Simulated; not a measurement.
**Te started in the widest void in zincblende CdTe, 65 atoms, charge 0**

All numbers come from an electronic-structure code (PAW, plane waves, no spin–orbit coupling) at the single k point (¼, ¼, ¼) without its symmetry partners. The atoms were relaxed with PBEsol in a fixed cell; other functionals are single points on those atoms unless said otherwise. The valence top and gap of the host come from its small cell on a dense mesh, with the band extrema sought between the mesh points, lined up by the mean potential, PBEsol gap 0.65 eV, HSE06 gap 1.62 eV.

Cell: a = 12.979 Å, b = 12.979 Å, c = 12.979 Å, α = 90.00°, β = 90.00°, γ = 90.00°.

Nearest atoms after relaxation, from the placed atom (for vacancies from the middle of the vacant sites): Cd at 2.73 Å, Te at 2.85 Å, Cd at 2.96 Å, Cd at 3.06 Å, Te at 3.33 Å.

Chemical potentials μ are those of reference phases of the elements at zero temperature by the same functional (the usual solids, diamond for C, grey Sn, and the molecules H2, N2, O2, F2, Cl2, Br2 and S8).

```csv
functional,E(defect) − E(host) − Σ nμ + q·E_VBM (eV),monopole (eV),alignment (eV),formation energy at E_F = VBM (eV),moment (μB),"wall time, shared host"
PBEsol,1.60,0.00,0.00,1.60,0 (no spin),53 s on NVIDIA GB300 (relaxation)
```

(1) Estimate the formation energy and moment that HSE06 gives on these atoms.

HSE06 one-electron levels near the gap (the ten most localised at most), from the host's valence top:

| level (eV) | spin | filling | atoms sharing it | element of the atom with most weight |
| --- | --- | --- | --- | --- |
| -0.18 | both | 2.00 | 44.9 | spread |
| -0.12 | both | 2.00 | 47.5 | spread |
| 0.03 | both | 2.00 | 10.9 | Te |
| 0.30 | both | 2.00 | 6.3 | Te |

All elements are taken at their own reference at once; growth conditions shift these energies, within the limits that competing phases set.

One k point and a cell of this size can leave errors of several tenths of an eV in such numbers.

Answers

(1) 2.02 eV at E_F = VBM, moment 0 (no spin).
